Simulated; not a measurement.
**Formation energy of ZrIr in the CsCl-type structure**

Method: PBEsol, scalar-relativistic; no spin polarisation; PAW, 420 eV, Γ-centred 10×10×10 mesh, 0.05 eV Gaussian smearing; PAW files: the program's generated set soft_2.

The start was a prototype's sites filled with these elements; the Crystallography Open Database holds the compound in this structure.

Symmetry: Pm-3m, No. 221, cubic system. Conventional cell: a = 3.268 Å, b = 3.268 Å, c = 3.268 Å, α = 90.00°, β = 90.00°, γ = 90.00°. Zr (site symmetry m-3m) has 8 Ir at 2.83 Å as nearest neighbours. Ir (site symmetry m-3m) is surrounded by 8 Zr at 2.83 Å. (Neighbours are counted to 15 % beyond the shortest distance.)

The elements were computed in their standard states with the same datasets, cutoff and functional. Absolute energies hang on the potentials; compare differences alone.

Energy of the relaxed cell (2 atoms, smearing extrapolated to zero): -15929.196 eV. Elements, in eV/atom: Zr -4128.636, Ir -11799.036.

**Question.** What is the formation energy?

**Answer.** [-15929.196 − (1 × -4128.636 + 1 × -11799.036)] / 2 = -0.76 eV/atom, or -74 kJ per mole of atoms.

The value is for 0 K, without zero-point energy. A negative value shows stability against the elements alone, not against other compounds or structures.

The calculation's cell holds 29 valence electrons, an odd number. Without magnetic order each band takes two, so one stays part-filled and the crystal must be a metal. (Only strong correlation, outside this picture, could make a Mott insulator of it.)

No spin–orbit coupling, a notable omission for heavy elements. The relaxed cell is 4 % smaller in volume than the cell of this structure in the Crystallography Open Database (18.26 Å³/atom, 1980).

Time and hardware: the PBEsol single point behind this (2 atoms in its input) needed 3.8 s on 4 threads (processor not recorded). The program was a development build.
